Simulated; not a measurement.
# Polymorphs of AlRu

Computed with an electronic-structure code, DFT PBE, scalar-relativistic, plane waves, PAW. All cells share a 420 eV cutoff and Γ-centred k meshes spaced at most about 0.3 Å⁻¹ (about 0.25 or finer for metals, 2π included). Spin is collinear in cells that carry moments; the others ran without spin or lost their moments.

The zero of energy is the elements' standard structures at the same level; no fitted shifts are applied.

Temperature and zero-point effects are left out. The comparison covers the computed candidates alone. Another magnetic order may lie lower.

Invented guesses and database cells were relaxed alike, and ends that match in structure, energy and magnetic state were merged. ΔE counts from the first row. Coordination counts all near atoms (those within 1.25 times the shortest distance at each site; a plus sign parts nearer from farther groups; a slash parts the counts of unlike sites). The ends were matched against large subsets of the Crystallography Open Database and the Materials Project, so a missing match doesn't prove that a structure is unreported.

```csv
#,reached from,type and space group,atoms,Å³/atom,coordination,ΔE (meV/atom),gap on mesh (eV),moments,in databases,checks
1,a cell as deposited in COD,"caesium chloride, Pm-3m (No. 221)",2,13.5,"Al 8+6, Ru 8+6",0,0.00,none,COD,no imaginary mode at Γ (other wave vectors untested)
2,WC type (P-6m2),P-6m2 (No. 187),2,14.1,"Al 6+6, Ru 6+6",172,0.00,none,no match,-
3,nickel arsenide type (P6_3/mmc),P6_3/mmc (No. 194),4,14.2,"Al 6+6, Ru 6+6",272,0.00,none,no match,-
4,random cell,"NaTl (B32), Fd-3m (No. 227)",4,14.2,"Al 8+6, Ru 8+6",483,0.00,none,no match,-
5,WN type (Fm-3m),"rock salt, Fm-3m (No. 225)",2,15.5,"Al 6, Ru 6",791,0.00,none,no match,-
6,random cell,Cmmm (No. 65),4,15.8,"Al 5+2, Ru 4+6/8+4",910,0.00,"parallel, 0.6 μB",no match,-
```

The lowest: Space group Pm-3m (No. 221), cubic, a = 3.003 Å. Around Al lie 8 Ru at 2.60 Å and 6 Al at 3.00 Å; Ru has 8 Al at 2.60 Å and 6 Ru at 3.00 Å. Its energy over the elements is −0.64 eV/atom. It is a structure that the Crystallography Open Database (COD) lists.

```cif
data_structure
_symmetry_space_group_name_H-M 'Pm-3m'
_symmetry_Int_Tables_number 221
_cell_length_a 3.0034
_cell_length_b 3.0034
_cell_length_c 3.0034
_cell_angle_alpha 90.000
_cell_angle_beta 90.000
_cell_angle_gamma 90.000
_cell_volume 27.09
loop_
_atom_site_label
_atom_site_type_symbol
_atom_site_symmetry_multiplicity
_atom_site_Wyckoff_symbol
_atom_site_fract_x
_atom_site_fract_y
_atom_site_fract_z
_atom_site_occupancy
Al1 Al 1 a 0.00000 0.00000 0.00000 1
Ru1 Ru 1 b 0.50000 0.50000 0.50000 1
```

The second: Space group P-6m2 (No. 187), hexagonal, a = 2.896 Å, c = 3.889 Å. Al is surrounded by 6 Ru at 2.56 Å and 6 Al at 2.90 Å; Ru has 6 Al at 2.56 Å and 6 Ru at 2.90 Å. Counting all near atoms, the first has Al 8+6, Ru 8+6 and the second has Al 6+6, Ru 6+6. Shaken at random and relaxed again, row 1 came back. Cells without such a test can be saddle points. Some candidate types were left out of the draw beforehand, so a known form may be missing.

The caesium chloride structure is the lowest of the computed AlRu candidates, in line with the known ordered B2 phase, and the next one lies 172 meV/atom higher. Its stability probably comes from combining dense packing with the largest number of Al–Ru contacts, which favours hybridisation between Ru 4d and Al 3s and 3p states. Packing alone isn't enough: the NaTl type has the same 8+6 coordination, but half of its nearest neighbours are like atoms, and it lies at 483 meV/atom. Unlike contacts alone aren't enough either, since rock salt surrounds each atom with six unlike neighbours but is much more open and lies at 791 meV/atom. The WC type falls in between, with fewer Al–Ru contacts than B2, though slightly shorter ones, at 2.56 Å against 2.60 Å. Across all rows, energy never falls as volume per atom grows, but the NiAs and NaTl types share a volume and differ clearly in energy, so bonding topology matters too. The negative formation energy favours B2 over the separated elements, but doesn't establish stability against decomposition into other Al–Ru compounds.
